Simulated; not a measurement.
Level of theory: DFT PBE, scalar-relativistic, plane waves, PAW. Settings: cutoff 420 eV, Γ-centred meshes spaced at most about 0.3 Å⁻¹, and about 0.25 Å⁻¹ or finer for metals (2π included), Gaussian smearing. No spin polarisation.

Each guess is relaxed in cell and atoms at zero pressure, on a coarse mesh first where it starts far from rest and then on a converged one. The steps can't lower the symmetry of the start, but it can rise. Energies are static (0 K, no zero-point motion).

Two unrelaxed guesses for InGe3S2:

A.

```yaml
crystal:
  lattice:
    - [5.65756, 0.00000, 0.00000]
    - [-2.82878, 4.89959, 0.00000]
    - [0.00000, 0.00000, 4.45878]
  atoms:
    - { symbol: In, position: [0.00000, 0.00000, 0.00000] }
    - { symbol: Ge, position: [0.50000, 0.00000, 0.50000] }
    - { symbol: Ge, position: [0.50000, 0.50000, 0.50000] }
    - { symbol: Ge, position: [0.00000, 0.50000, 0.50000] }
    - { symbol: S, position: [0.66667, 0.33333, 0.00000] }
    - { symbol: S, position: [0.33333, 0.66667, 0.00000] }
```

B.

```yaml
crystal:
  lattice:
    - [-3.31173, 3.31173, 3.42538]
    - [3.31173, -3.31173, 3.42538]
    - [3.31173, 3.31173, -3.42538]
  atoms:
    - { symbol: In, position: [0.50000, 0.50000, 0.00000] }
    - { symbol: Ge, position: [0.50000, 0.00000, 0.50000] }
    - { symbol: Ge, position: [0.00000, 0.50000, 0.50000] }
    - { symbol: Ge, position: [0.00000, 0.00000, 0.00000] }
    - { symbol: S, position: [0.75000, 0.25000, 0.50000] }
    - { symbol: S, position: [0.25000, 0.75000, 0.50000] }
```

Problem. Where do they end, and which end is lower?

Solution. A ends lower, by 128 meV/atom. A: P6/mmm at 20.6 Å³/atom → P6/mmm at 23.4 Å³/atom; B: I4/mmm at 25.0 Å³/atom → I4/mmm at 24.7 Å³/atom. The shortest distance is 2.67 Å (Ge–S) in the end of A and 2.41 Å (Ge–S) in the end of B. End of A. Conventional cell: a = 6.568 Å, c = 3.760 Å. Around In lie 2 In at 3.76 Å, 12 Ge at 3.78 Å and 6 S at 3.79 Å; Ge has 4 S at 2.67 Å, 4 Ge at 3.28 Å, 2 Ge at 3.76 Å and 4 In at 3.78 Å; S is surrounded by 6 Ge at 2.67 Å, 5 S at 3.76–3.79 Å and 3 In at 3.79 Å. End of B. Conventional cell: a = 5.543 Å, c = 9.631 Å. Around In lie 4 Ge at 2.77 Å; around Ge on a site of symmetry mmm lie 2 S at 2.41 Å, 2 Ge at 2.77 Å and 2 In at 2.77 Å; S has 2 Ge at 2.41 Å; 1 more site not described.

Ends held by symmetry can be saddle points. Neither end is the lowest form computed: that has space group P-3m1 (No. 164) and lies 141 meV/atom below the better end. Even the lowest of the cells shown lies +0.17 eV/atom against the elements. In P6/mmm, I4/mmm an odd number of electrons in the primitive cell allows no gap without spin; a larger cell or a magnetic state could open one. Some types were kept out of the candidates beforehand, so the set may lack a known form.
